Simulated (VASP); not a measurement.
# SnO₂: G0W0 levels extrapolated to a complete basis

SnO₂, R-3m (no. 166), 3 atoms in the cell. PBE, G0W0 extrapolated in the basis; PAW potentials Sn_d_GW, O_GW (PBE set).

GW scheme: G0W0; Iterations: 1; Response cutoff over orbital cutoff: 0.5; Orbital cutoffs (eV): (450 560 710); Frequency points: 48.

## Input

INCAR.step1:
```
PREC     = Accurate       # precision mode
ENCUT    = 450            # plane-wave cutoff, eV
ISMEAR   = 0              # smearing method
SIGMA    = 0.05           # smearing width, eV
LASPH    = True           # aspherical terms in the spheres
LREAL    = False          # projectors in reciprocal space
GGA      = PE             # functional
ALGO     = Normal         # electronic algorithm
EDIFF    = 1E-8           # SCF threshold, eV
NELM     = 150            # most SCF steps
LWAVE    = True           # write WAVECAR
LCHARG   = False          # write CHGCAR
```

INCAR.step2, as INCAR.step1 but for:
```
- ALGO = Normal
- NELM = 150
+ ALGO = Exact
+ NELM = 1
+ ISTART = 1
+ NBANDS = 964
+ LOPTICS = True
```

INCAR.step3, as INCAR.step2 but for:
```
- ALGO = Exact
- NELM = 1
- EDIFF = 1E-8
- LWAVE = True
- LOPTICS = True
+ ALGO = EVGW0
+ NBANDSGW = 17
+ ENCUTGW = 225
+ NOMEGA = 48
+ PRECFOCK = Fast
+ LWAVE = False
+ NELMGW = 1
```

INCAR.step4:
```
PREC     = Accurate       # precision mode
ENCUT    = 560            # plane-wave cutoff, eV
ISMEAR   = 0              # smearing method
SIGMA    = 0.05           # smearing width, eV
LASPH    = True           # aspherical terms in the spheres
LREAL    = False          # projectors in reciprocal space
GGA      = PE             # functional
ALGO     = Normal         # electronic algorithm
EDIFF    = 1E-8           # SCF threshold, eV
NELM     = 150            # most SCF steps
LWAVE    = True           # write WAVECAR
LCHARG   = False          # write CHGCAR
```

INCAR.step5, as INCAR.step4 but for:
```
- ALGO = Normal
- NELM = 150
+ ALGO = Exact
+ NELM = 1
+ ISTART = 1
+ NBANDS = 1332
+ LOPTICS = True
```

INCAR.step6, as INCAR.step5 but for:
```
- ALGO = Exact
- NELM = 1
- EDIFF = 1E-8
- LWAVE = True
- LOPTICS = True
+ ALGO = EVGW0
+ NBANDSGW = 17
+ ENCUTGW = 280
+ NOMEGA = 48
+ PRECFOCK = Fast
+ LWAVE = False
+ NELMGW = 1
```

INCAR.step7:
```
PREC     = Accurate       # precision mode
ENCUT    = 710            # plane-wave cutoff, eV
ISMEAR   = 0              # smearing method
SIGMA    = 0.05           # smearing width, eV
LASPH    = True           # aspherical terms in the spheres
LREAL    = False          # projectors in reciprocal space
GGA      = PE             # functional
ALGO     = Normal         # electronic algorithm
EDIFF    = 1E-8           # SCF threshold, eV
NELM     = 150            # most SCF steps
LWAVE    = True           # write WAVECAR
LCHARG   = False          # write CHGCAR
```

INCAR.step8, as INCAR.step7 but for:
```
- ALGO = Normal
- NELM = 150
+ ALGO = Exact
+ NELM = 1
+ ISTART = 1
+ NBANDS = 1874
+ LOPTICS = True
```

INCAR.step9:
```
PREC     = Accurate       # precision mode
ENCUT    = 710            # plane-wave cutoff, eV
ISMEAR   = 0              # smearing method
SIGMA    = 0.05           # smearing width, eV
LASPH    = True           # aspherical terms in the spheres
LREAL    = False          # projectors in reciprocal space
GGA      = PE             # functional
ALGO     = EVGW0          # electronic algorithm
NBANDS   = 1876           # bands
NBANDSGW = 17           
ENCUTGW  = 355            # cutoff of the response function
NOMEGA   = 48             # frequency points
PRECFOCK = Fast         
ISTART   = 1            
LWAVE    = False          # write WAVECAR
LCHARG   = False          # write CHGCAR
NELMGW   = 1             
```

KPOINTS:
```
k-points
0
Gamma
  2 2 2
```

POSCAR:
```
SnO2
1.0
    1.6170930752      0.9336291223      4.8005925840
   -1.6170930752      0.9336291223      4.8005925840
    0.0000000000     -1.8672582446      4.8005925840
Sn O
1 2
Direct
    0.5000000000      0.5000000000      0.5000000000
    0.7628300000      0.7628300000      0.7628300000
    0.2371700000      0.2371700000      0.2371700000
```

Commands (each step's output is kept before the next begins):
```
cat potpaw_PBE.64/Sn_d_GW/POTCAR potpaw_PBE.64/O_GW/POTCAR > POTCAR
cp INCAR.step1 INCAR
mpirun -np 4 vasp_std > vasp.out
cp INCAR.step2 INCAR
mpirun -np 4 vasp_std > vasp.out
cp INCAR.step3 INCAR
mpirun -np 4 vasp_std > vasp.out
rm WAVECAR CHG WAVEDER
cp INCAR.step4 INCAR
mpirun -np 4 vasp_std > vasp.out
cp INCAR.step5 INCAR
mpirun -np 4 vasp_std > vasp.out
cp INCAR.step6 INCAR
mpirun -np 4 vasp_std > vasp.out
rm WAVECAR CHG WAVEDER
cp INCAR.step7 INCAR
mpirun -np 4 vasp_std > vasp.out
cp INCAR.step8 INCAR
mpirun -np 4 vasp_std > vasp.out
cp INCAR.step9 INCAR
mpirun -np 4 vasp_std > vasp.out
```

## Result

- Gap on the mesh, extrapolated (eV): 3.28
- Gap at the zone centre, extrapolated (eV): 3.34
- Shift of the valence top, extrapolated (eV): -1.16
- Shift of the conduction bottom, extrapolated (eV): 0.25
- Largest miss of the line in the mesh gap (eV): 0.004

Levels against the basis:

| orbital cutoff (eV) | plane waves | bands | gap (eV) | gap at the zone centre (eV) | shift of the valence top (eV) | shift of the conduction bottom (eV) |
|---|---|---|---|---|---|---|
| 450 | 964 | 964 | 3.141 | 3.201 | -0.839 | 0.440 |
| 560 | 1332 | 1332 | 3.184 | 3.244 | -0.927 | 0.393 |
| 710 | 1874 | 1876 | 3.206 | 3.268 | -0.995 | 0.348 |

Limits: spin-orbit coupling is left out, which changes the gap somewhat with Sn; only the basis is extrapolated; the 2 × 2 × 2 mesh is far from converged.

VASP 6.6.1 took 393 s on 4 cores (Intel Xeon 6975P-C (Granite Rapids)), a shared host.
